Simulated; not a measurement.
An input (plane waves, PAW) for BiPt in the zincblende structure that has something wrong with it:

```yaml
crystal:
  lattice:
    - [0.0, 3.0819548087, 3.0819548087]
    - [3.0819548087, 0.0, 3.0819548087]
    - [3.0819548087, 3.0819548087, 0.0]
  atoms:
    - { symbol: Pt, position: [0.0, 0.0, 0.0] }
    - { symbol: Bi, position: [0.25, 0.25, 0.25] }
basis:
  ecutwfc: "520 ev"
  ecutrho_ratio: 4
kpoints:
  mp_grid: { grid: [10, 10, 10] }
hamiltonian:
  xc: r2scan
scf:
  occupations: { method: gaussian, width: 0.05 }
  max_iter: 60
output:
  forces: true
  stress: true
```

Launched as:
```sh
dft run input.yaml --threads 2 --pin off --max-ram 2662MiB --backend cpu --events-out ev --progress --plain --runs-dir out
```

Problem. What is wrong with it?

Solution. A cutoff in the wrong unit. Against the sound input: basis.ecutwfc: 500 → "520 ev" (the cap on iterations is only a precaution).

What the program printed:

```
Error: YAML parse error: error: line 10 column 12: unknown unit factor `ev` — a unit is read by its exact case: `eV` is a unit here, `ev` is not
  --> <input>:10:12
   |
```

The input was refused before any iteration. Run time: 0.03 s on 2 threads of Arm Neoverse N1, on a shared host, peak memory 0.021 GiB. The run before the change (r²SCAN, 500 eV, 10×10×10 mesh) gave:

```tsv
run	P (GPa)	gap on the mesh (eV)	cell moment (μB)	largest force component (eV/Å)
sound	0.1	metal	–	0.000
```

This is a trial structure; measured cells of the compound in the Crystallography Open Database are in space group P63/mmc.
